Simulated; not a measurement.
Method: DFT PBE, scalar-relativistic, plane waves, PAW. All cells share a 420 eV cutoff and Γ-centred k meshes spaced at most about 0.3 Å⁻¹ (about 0.25 or finer for metals, 2π included). No spin polarisation in the final relaxations.

Temperature and zero-point effects are left out.

Two relaxed structures of LaNb2N3:

A. Space group P4/mmm (No. 123), tetragonal, a = 3.484 Å, c = 6.641 Å. La has 6 N at 2.46–2.59 Å and 8 Nb at 3.29 Å; Nb is surrounded by 1 N at 2.18 Å, 1 Nb at 2.28 Å, 4 N at 2.50 Å, 4 N at 3.09 Å and 4 La at 3.29 Å; N on a site of symmetry 4mm has 1 N at 1.45 Å, 4 Nb at 2.50 Å and 1 La at 2.59 Å; around N on a site of symmetry 4/mmm lie 2 Nb at 2.18 Å and 4 La at 2.46 Å.

B. Space group Cmmm (No. 65), orthorhombic, a = 5.504 Å, b = 10.427 Å, c = 3.195 Å. La is surrounded by 2 N at 2.49 Å, 4 N at 3.18 Å, 2 La at 3.19 Å and 8 Nb at 3.35 Å; Nb has 4 N at 2.11 Å, 2 Nb at 2.75 Å, 2 N at 2.95 Å, 2 Nb at 3.19 Å and 4 La at 3.35 Å; N on a site of symmetry m2m has 4 Nb at 2.11 Å, 1 La at 2.49 Å, 2 N at 2.76 Å and 4 N at 3.16–3.19 Å; around N on a site of symmetry mmm lie 4 Nb at 2.95 Å, 6 N at 3.16–3.19 Å and 4 La at 3.18 Å.

Question: Which is lower in energy, and by how much?

Answer: B is lower, by 58 meV/atom. A has space group P4/mmm (No. 123), 13.4 Å³/atom and no gap on its mesh; B has space group Cmmm (No. 65), 15.3 Å³/atom and no gap. Counting N atoms around La and Nb (those within 1.25 times the shortest such distance or 1.15 times the sum of covalent radii; a plus sign parts nearer from farther groups), A has La 6, Nb 1+4 and B has La 2+4, Nb 4. A holds N–N pairs (shortest 1.45 Å); in B the shortest N–N distance is 2.76 Å. The lower one is the more open, so pressure narrows the difference. Both come from invented guesses. A third cell relaxed alike, in P6/mmm, lies 0.46 eV/atom below the lower of the two.

A magnetic state wasn't ruled out in cells without spin, among them Cmmm. Cells relaxed within their symmetry can be saddle points.

Time and hardware: 3 of the runs behind this (PBE cell relaxation; inputs of 6 atoms) took 63 s to 1.9 min of wall time each, on one thread of Intel Xeon 6975P-C (Granite Rapids). Launch command: `dft run input.yaml --threads 1 --pin off --max-ram 2560MiB --backend cpu --events-out ev --progress --plain --runs-dir out`. The hosts were shared with other jobs. The program was a development build.
